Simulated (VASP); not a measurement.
# Converging a slab model of a few sheets of ScCl, part 4 of 5

Wanted: the error that each setting leaves in the work function or ionisation potential of a few sheets of ScCl.

VASP 6.6.1, plane waves and PAW; the level of theory is named at each step.

So far, highest filled level below the vacuum (eV): step 2 (the base run) 4.66; step 3 (another mesh, mesh points along a 3, k-mesh 3×3×1) 4.69; step 11 (a lower cutoff, ENCUT 210) 4.65.

## 12. A lower cutoff, ENCUT 280

Level of this step: PBEsol; plane waves and PAW (Cl, Sc_sv) (VASP).

Input file INCAR:

```
SYSTEM = ScCl
PREC = Normal
ENCUT = 280
EDIFF = 1E-06
NELM = 120
ISMEAR = 0
SIGMA = 0.05
LREAL = .FALSE.
ALGO = Normal
GGA = PS
NBANDS = 44
LORBIT = 11
LWAVE = .FALSE.
LCHARG = .FALSE.
KPAR = 4
IDIPOL = 3
LDIPOL = .TRUE.
DIPOL = 0.5 0.5 0.5
LVHAR = .TRUE.
LVACPOTAV = .TRUE.
```

Input file POSCAR:

```
ScCl
1.0
    3.4730000000      0.0000000000      0.0000000000
   -1.7365000000      3.0077062270      0.0000000000
    0.0000000000      0.0000000000     29.7047453333
Cl Sc
4 4
Direct
    0.0000000000      0.0000000000      0.7475150880
    0.0000000000      0.0000000000      0.5522125560
    0.3333333330      0.6666666670      0.4477874440
    0.3333333330      0.6666666670      0.2524849120
    0.6666666670      0.3333333330      0.6921553930
    0.3333333330      0.6666666670      0.6075722510
    0.0000000000      0.0000000000      0.3924277490
    0.6666666670      0.3333333330      0.3078446070
```

Input file KPOINTS:

```
Automatic mesh
0
Gamma
9 9 1
0 0 0
```

Potentials, in the order of the species: Cl and Sc_sv (PBE family, release 64).

Command:

```
$ mpirun -np 4 vasp_std
```

What it wrote:

```text
[... set-up lines as in an earlier step ...]
 entering main loop
       N       E                     dE             d eps       ncg     rms          rms(c)
DAV:   1     0.892234513651E+03    0.89223E+03   -0.26006E+04  1352   0.922E+02
DAV:   2     0.906590695115E+02   -0.80158E+03   -0.78935E+03  1352   0.524E+02
DAV:   3    -0.397804614806E+02   -0.13044E+03   -0.12701E+03  1784   0.169E+02
DAV:   4    -0.498876197112E+02   -0.10107E+02   -0.10015E+02  1688   0.497E+01
[...]
DAV:  23    -0.457377220653E+02   -0.29048E-05   -0.16374E-07   768   0.266E-03    0.257E-03
DAV:  24    -0.457377234463E+02   -0.13810E-05   -0.10276E-07   720   0.282E-03    0.256E-03
DAV:  25    -0.457377236060E+02   -0.15968E-06   -0.59054E-08   696   0.154E-03
 [... a notice as in an earlier step ...]

   1 F= -.45737724E+02 E0= -.45721412E+02  d E =-.326234E-01
```

It took 29 s on 4 MPI ranks of AMD EPYC 7R43, shared host; peak memory 0.67 GiB.

OUTCAR, selected parts (step 12):

```text
  Total       -2.6656707     -2.6656707     -2.9403925     -0.0000000      0.0000000      0.0000000
  in kB      -13.7642025    -13.7642025    -15.1827295     -0.0000000      0.0000000      0.0000000
  external PRESSURE =     -14.2370448 kB  Pullay stress =       0.0000000 kB

 POSITION                                       TOTAL-FORCE (eV/Angst)
 -----------------------------------------------------------------------------------
      0.00000      0.00000     22.20475        -0.000000      0.000000     -0.330417
      0.00000      0.00000     16.40333        -0.000000      0.000000      0.380592
     -0.00000      2.00514     13.30141         0.000000     -0.000000     -0.380592
     -0.00000      2.00514      7.50000        -0.000000     -0.000000      0.330417
      1.73650      1.00257     20.56030        -0.000000      0.000000      0.372146
     -0.00000      2.00514     18.04778        -0.000000     -0.000000     -0.382679
      0.00000      0.00000     11.65697         0.000000      0.000000      0.382679
      1.73650      1.00257      9.14445         0.000000     -0.000000     -0.372146
 -----------------------------------------------------------------------------------
    total drift:                                0.000015     -0.000015      0.002750

  FREE ENERGIE OF THE ION-ELECTRON SYSTEM (eV)
  ---------------------------------------------------
  free  energy   TOTEN  =       -45.7377236060 eV

  energy  without entropy=      -45.7051002377  energy(sigma->0) =      -45.72141192

[... 1 part as in an earlier step ...]

[... 2 further parts left out ...]
[key lines of the parts left out:]
E-fermi :   0.3875
```

This step gave:

```
electronic cycles                          : 25
free energy (TOTEN)                        : -45.74 eV
energy at zero smearing                    : -45.72 eV
Fermi energy                               : 0.3875 eV
dipole moment                              : 0, 0, 3.80e-5 e·Å
vacuum levels                              : 5.043, 5.043 eV
work functions of the upper and lower face : 4.655, 4.655 eV
highest filled level below the vacuum      : 4.655 eV
```

Against the base run its depth below the vacuum changes by -0.01 eV and the energy by +3.4 meV an atom.

## 13. Another smearing width, SIGMA 0.02

The width trades sharpness at the Fermi level against the mesh needed.

Edit INCAR of step 12 so:

```diff
@@ -2,3 +2,3 @@
 PREC = Normal
-ENCUT = 280
+ENCUT = 350
 EDIFF = 1E-06
@@ -6,3 +6,3 @@
 ISMEAR = 0
-SIGMA = 0.05
+SIGMA = 0.02
 LREAL = .FALSE.
```

POSCAR is that of step 12.

KPOINTS is that of step 12.

Command:

```
$ mpirun -np 4 vasp_std
```

What it wrote:

```text
[... set-up lines as in an earlier step ...]
 entering main loop
       N       E                     dE             d eps       ncg     rms          rms(c)
DAV:   1     0.103463420965E+04    0.10346E+04   -0.27635E+04  1336   0.109E+03
DAV:   2     0.115419389492E+03   -0.91921E+03   -0.90413E+03  1416   0.539E+02
DAV:   3    -0.364901489996E+02   -0.15191E+03   -0.14755E+03  1816   0.204E+02
DAV:   4    -0.497921273329E+02   -0.13302E+02   -0.13154E+02  1720   0.619E+01
[...]
DAV:  23    -0.457499393335E+02   -0.43937E-05   -0.16261E-07   768   0.320E-03    0.653E-04
DAV:  24    -0.457499425979E+02   -0.32644E-05   -0.19671E-07   768   0.347E-03    0.566E-04
DAV:  25    -0.457499428619E+02   -0.26398E-06   -0.79987E-08   728   0.265E-03
 [... a notice as in an earlier step ...]

   1 F= -.45749943E+02 E0= -.45746538E+02  d E =-.680957E-02
```

Wall time 41 s (4 MPI ranks); peak memory 0.76 GiB.

Parts of OUTCAR (step 13):

```text
  Total       -1.8027651     -1.8027651     -2.4131201     -0.0000000      0.0000000     -0.0000000
  in kB       -9.3085857     -9.3085857    -12.4601562     -0.0000000      0.0000000     -0.0000000
  external PRESSURE =     -10.3591092 kB  Pullay stress =       0.0000000 kB

 POSITION                                       TOTAL-FORCE (eV/Angst)
 -----------------------------------------------------------------------------------
      0.00000      0.00000     22.20475         0.000000      0.000000     -0.374949
      0.00000      0.00000     16.40333        -0.000000      0.000000      0.422121
     -0.00000      2.00514     13.30141         0.000000      0.000000     -0.422121
     -0.00000      2.00514      7.50000        -0.000000      0.000000      0.374949
      1.73650      1.00257     20.56030        -0.000000     -0.000000      0.414952
     -0.00000      2.00514     18.04778        -0.000000      0.000000     -0.423356
      0.00000      0.00000     11.65697         0.000000      0.000000      0.423356
      1.73650      1.00257      9.14445         0.000000      0.000000     -0.414952
 -----------------------------------------------------------------------------------
    total drift:                                0.000005     -0.000001      0.000595

  FREE ENERGIE OF THE ION-ELECTRON SYSTEM (eV)
  ---------------------------------------------------
  free  energy   TOTEN  =       -45.7499428619 eV

  energy  without entropy=      -45.7431332945  energy(sigma->0) =      -45.74653808

[... 2 parts as in an earlier step ...]

[... 1 further part left out ...]
[key lines of the parts left out:]
E-fermi :   0.3925
```

Numbers from this step:

```
free energy (TOTEN)                        : -45.75 eV
energy at zero smearing                    : -45.75 eV
Fermi energy                               : 0.3925 eV
dipole moment                              : 0, 0, 7.00e-6 e·Å
vacuum levels                              : 5.04, 5.04 eV
work functions of the upper and lower face : 4.647, 4.647 eV
highest filled level below the vacuum      : 4.647 eV
```

Against the base run its depth below the vacuum changes by -0.02 eV and the energy by +0.3 meV an atom.

## 14. Another smearing width, SIGMA 0.4

Edit INCAR of step 13 so:

```diff
@@ -6,3 +6,3 @@
 ISMEAR = 0
-SIGMA = 0.02
+SIGMA = 0.4
 LREAL = .FALSE.
```

POSCAR is that of step 13.

KPOINTS is that of step 13.

Command:

```
$ mpirun -np 4 vasp_std
```

What it wrote:

```text
[... set-up lines as in an earlier step ...]
 entering main loop
       N       E                     dE             d eps       ncg     rms          rms(c)
DAV:   1     0.103444357706E+04    0.10344E+04   -0.27635E+04  1336   0.109E+03
DAV:   2     0.115264461646E+03   -0.91918E+03   -0.90391E+03  1416   0.539E+02
DAV:   3    -0.367308401655E+02   -0.15200E+03   -0.14751E+03  1816   0.204E+02
DAV:   4    -0.502174778406E+02   -0.13487E+02   -0.13275E+02  1720   0.621E+01
[...]
DAV:  22    -0.462593058845E+02   -0.15098E-04   -0.68712E-07   816   0.448E-03    0.793E-04
DAV:  23    -0.462593098970E+02   -0.40125E-05   -0.25641E-07   752   0.417E-03    0.590E-04
DAV:  24    -0.462593106319E+02   -0.73493E-06   -0.10385E-07   712   0.251E-03
 [... a notice as in an earlier step ...]

   1 F= -.46259311E+02 E0= -.45904157E+02  d E =-.710308E+00
```

Run time: 43 s. Hardware: 4 MPI ranks; peak memory 0.8 GiB.

OUTCAR, selected parts (step 14):

```text
  Total       -1.9258557     -1.9258557     -1.7066336     -0.0000000      0.0000000      0.0000000
  in kB       -9.9441642     -9.9441642     -8.8122103     -0.0000000      0.0000000      0.0000000
  external PRESSURE =      -9.5668463 kB  Pullay stress =       0.0000000 kB

 POSITION                                       TOTAL-FORCE (eV/Angst)
 -----------------------------------------------------------------------------------
      0.00000      0.00000     22.20475         0.000000      0.000000     -0.269243
      0.00000      0.00000     16.40333        -0.000000     -0.000000      0.316953
     -0.00000      2.00514     13.30141         0.000000      0.000000     -0.316953
     -0.00000      2.00514      7.50000        -0.000000      0.000000      0.269243
      1.73650      1.00257     20.56030        -0.000000      0.000000      0.305537
     -0.00000      2.00514     18.04778        -0.000000     -0.000000     -0.308640
      0.00000      0.00000     11.65697        -0.000000      0.000000      0.308640
      1.73650      1.00257      9.14445         0.000000     -0.000000     -0.305537
 -----------------------------------------------------------------------------------
    total drift:                                0.000005     -0.000001      0.000571

  FREE ENERGIE OF THE ION-ELECTRON SYSTEM (eV)
  ---------------------------------------------------
  free  energy   TOTEN  =       -46.2593106319 eV

  energy  without entropy=      -45.5490028775  energy(sigma->0) =      -45.90415675

[... 2 parts as in an earlier step ...]

[... 1 further part left out ...]
[key lines of the parts left out:]
E-fermi :   0.4310
```

This step gave:

| Property | Result |
| --- | --- |
| electronic cycles | 24 |
| free energy (TOTEN) | -46.26 eV |
| energy at zero smearing | -45.90 eV |
| Fermi energy | 0.431 eV |
| dipole moment | 0, 0, 6.00e-6 e·Å |
| vacuum levels | 5.065, 5.065 eV |
| work functions of the upper and lower face | 4.634, 4.634 eV |
| highest filled level below the vacuum | 4.634 eV |

Against the base run its depth below the vacuum changes by -0.03 eV and the energy by -19.5 meV an atom.

## 15. All levels side by side

Times are for 4 MPI ranks of AMD EPYC 7R43, shared host. Results by setting:

```
no.                       run  electronic cycles  cutoff used less the lowest (eV)  free energy (TOTEN) (eV)  highest filled level below the vacuum (eV)  time  memory (GiB)
  1                  base run                 25                               140                    -45.76                                       4.663  53 s           0.8
  2    series over the cutoff                 26                                 0                    -45.56                                       4.653  17 s          0.52
  3    series over the cutoff                 25                                70                    -45.74                                       4.655  29 s          0.67
  4  series over the smearing                 25                               140                    -45.75                                       4.647  41 s          0.76
  5  series over the smearing                 24                               140                    -46.26                                       4.634  43 s           0.8
```

## 16. Another level, functional LDA, disp none

This step: LDA; plane waves and PAW (Cl, Sc_sv) (VASP 6.6.1).

Beside the numerical settings stands the choice of exchange and correlation.

Edit INCAR of step 14 so:

```diff
@@ -6,6 +6,6 @@
 ISMEAR = 0
-SIGMA = 0.4
+SIGMA = 0.05
 LREAL = .FALSE.
 ALGO = Normal
-GGA = PS
+GGA = CA
 NBANDS = 44
```

POSCAR is that of step 14.

KPOINTS is that of step 14.

Command:

```
$ mpirun -np 4 vasp_std
```

What it wrote:

```text
[banner, memory and clock lines left out]
running    4 mpi-ranks, on    1 nodes
 distrk:  each k-point on    1 cores,    4 groups
 distr:  one band on    1 cores,    1 groups

 POSCAR found type information on POSCAR ClSc
 POSCAR found :  2 types and       8 ions
 [... a notice as in an earlier step ...]

 LDA part: xc-table for (Slater(with rela. corr.)+CA(PZ))
 , standard interpolation
 POSCAR, INCAR and KPOINTS ok, starting setup
 FFT: planning ... GRIDC
 FFT: planning ... GRID_SOFT
 FFT: planning ... GRID
 WAVECAR not read
 entering main loop
       N       E                     dE             d eps       ncg     rms          rms(c)
DAV:   1     0.103135743241E+04    0.10314E+04   -0.27586E+04  1336   0.109E+03
DAV:   2     0.113397788553E+03   -0.91796E+03   -0.90288E+03  1408   0.537E+02
DAV:   3    -0.382840105532E+02   -0.15168E+03   -0.14727E+03  1816   0.204E+02
DAV:   4    -0.517223053358E+02   -0.13438E+02   -0.13274E+02  1712   0.619E+01
DAV:   5    -0.521087728252E+02   -0.38647E+00   -0.38211E+00  1728   0.141E+01    0.151E+01
DAV:   6    -0.481432273528E+02    0.39655E+01   -0.10455E+01  1572   0.247E+01    0.542E+00
DAV:   7    -0.476927624204E+02    0.45046E+00   -0.23539E+00  1536   0.947E+00    0.207E+00
DAV:   8    -0.480973919100E+02   -0.40463E+00   -0.51422E+00  1600   0.856E+00    0.414E+00
DAV:   9    -0.476351427536E+02    0.46225E+00   -0.24365E+00  1696   0.461E+00    0.882E-01
DAV:  10    -0.476305235912E+02    0.46192E-02   -0.80722E-02  1672   0.166E+00    0.350E-01
DAV:  11    -0.476297713348E+02    0.75226E-03   -0.13633E-02  1496   0.805E-01    0.125E-01
DAV:  12    -0.476299064691E+02   -0.13513E-03   -0.24552E-03  1632   0.312E-01    0.534E-02
DAV:  13    -0.476301714667E+02   -0.26500E-03   -0.20090E-04  1608   0.107E-01    0.384E-02
DAV:  14    -0.476308210592E+02   -0.64959E-03   -0.44920E-04  1408   0.620E-02    0.285E-02
DAV:  15    -0.476311374698E+02   -0.31641E-03   -0.10876E-04  1408   0.457E-02    0.187E-02
DAV:  16    -0.476313426147E+02   -0.20514E-03   -0.18934E-05  1224   0.184E-02    0.745E-03
DAV:  17    -0.476314704228E+02   -0.12781E-03   -0.18708E-05  1368   0.286E-02    0.705E-03
DAV:  18    -0.476315169946E+02   -0.46572E-04   -0.59008E-06  1048   0.107E-02    0.362E-03
DAV:  19    -0.476315609967E+02   -0.44002E-04   -0.54270E-06  1144   0.117E-02    0.209E-03
DAV:  20    -0.476315792073E+02   -0.18211E-04   -0.53975E-07   832   0.488E-03    0.161E-03
DAV:  21    -0.476316001747E+02   -0.20967E-04   -0.87533E-07   880   0.542E-03    0.155E-03
DAV:  22    -0.476316122597E+02   -0.12085E-04   -0.41504E-07   784   0.438E-03    0.116E-03
DAV:  23    -0.476316207119E+02   -0.84522E-05   -0.33176E-07   784   0.403E-03    0.712E-04
DAV:  24    -0.476316225562E+02   -0.18443E-05   -0.14426E-07   728   0.337E-03    0.559E-04
DAV:  25    -0.476316234228E+02   -0.86654E-06   -0.85936E-08   712   0.261E-03
 [... a notice as in an earlier step ...]

   1 F= -.47631623E+02 E0= -.47614468E+02  d E =-.343106E-01
```

The job ended after 36 s (4 MPI ranks; peak memory 0.7 GiB).

OUTCAR, selected parts (step 16):

```text
   NELECT =      72.0000    total number of electrons

 E-fermi :   0.1574

 k-point     1 :       0.0000    0.0000    0.0000
  band No.  band energies     occupation
    ...
     31      -3.4032      2.00000
     32      -3.4032      2.00000
     33      -1.8121      2.00000
     34      -1.5808      2.00000
     35       0.1319      1.53001
     36       0.3020      0.00004
     37       1.5418      0.00000
     38       1.5418      0.00000
     39       1.5513      0.00000
     40       1.5513      0.00000
    ...

  Total       -4.5363928     -4.5363928     -4.6702530      0.0000000      0.0000000      0.0000000
  in kB      -23.4236843    -23.4236843    -24.1148719      0.0000000      0.0000000      0.0000000
  external PRESSURE =     -23.6540801 kB  Pullay stress =       0.0000000 kB

 POSITION                                       TOTAL-FORCE (eV/Angst)
 -----------------------------------------------------------------------------------
      0.00000      0.00000     22.20475         0.000000      0.000000     -0.567421
      0.00000      0.00000     16.40333         0.000000     -0.000000      0.528673
     -0.00000      2.00514     13.30141        -0.000000     -0.000000     -0.528673
     -0.00000      2.00514      7.50000        -0.000000     -0.000000      0.567421
      1.73650      1.00257     20.56030         0.000000     -0.000000      0.460456
     -0.00000      2.00514     18.04778        -0.000000     -0.000000     -0.473376
      0.00000      0.00000     11.65697         0.000000     -0.000000      0.473376
      1.73650      1.00257      9.14445        -0.000000      0.000000     -0.460456
 -----------------------------------------------------------------------------------
    total drift:                                0.000005     -0.000001      0.000589

  FREE ENERGIE OF THE ION-ELECTRON SYSTEM (eV)
  ---------------------------------------------------
  free  energy   TOTEN  =       -47.6316234228 eV

  energy  without entropy=      -47.5973128490  energy(sigma->0) =      -47.61446814

 vacuum level on the upper side and lower side of the slab         5.076         5.076

[... 10 parts as in an earlier step ...]

[... 8 further parts left out ...]
```

The PAW data sets were made with PBE, though LDA sets exist; this is a small mismatch.

This step gave:

```
electronic cycles                          : 25
free energy (TOTEN)                        : -47.63 eV
energy at zero smearing                    : -47.61 eV
Fermi energy                               : 0.1574 eV
dipole moment                              : 0, 0, 7.00e-6 e·Å
vacuum levels                              : 5.076, 5.076 eV
work functions of the upper and lower face : 4.919, 4.919 eV
highest filled level below the vacuum      : 4.919 eV
```

Force by atom:

```
atom  x (eV/Å)  y (eV/Å)  z (eV/Å)   size
 Cl1     0.000     0.000    -0.567  0.567
 Cl2     0.000     0.000     0.529  0.529
 Cl3     0.000     0.000    -0.529  0.529
 Cl4     0.000     0.000     0.567  0.567
 Sc5     0.000     0.000     0.460  0.460
 Sc6     0.000     0.000    -0.473  0.473
 Sc7     0.000     0.000     0.473  0.473
 Sc8     0.000     0.000    -0.460  0.460
```

Against the base run its depth below the vacuum changes by +0.26 eV.

(Part 4 of 5 ends here.)

[Lines on the potential files, build, host, timing and source positions are cut from VASP's logs without a mark.]

[Logs are printed without paths, hosts, clocks, repeated set-up lines and the standing remarks that a program may print on its own settings, such as how far it seeks lower states.]

[Hosts, paths, dates, database ids (printed as entryN), source tags and the programs' standing remarks are cut or masked in the printed files.]

[In band tables of VASP the shares of atoms and orbitals are scaled to a sum of 1 inside the atoms' spheres.]

[Runs that stopped without an error message from VASP are left out.]
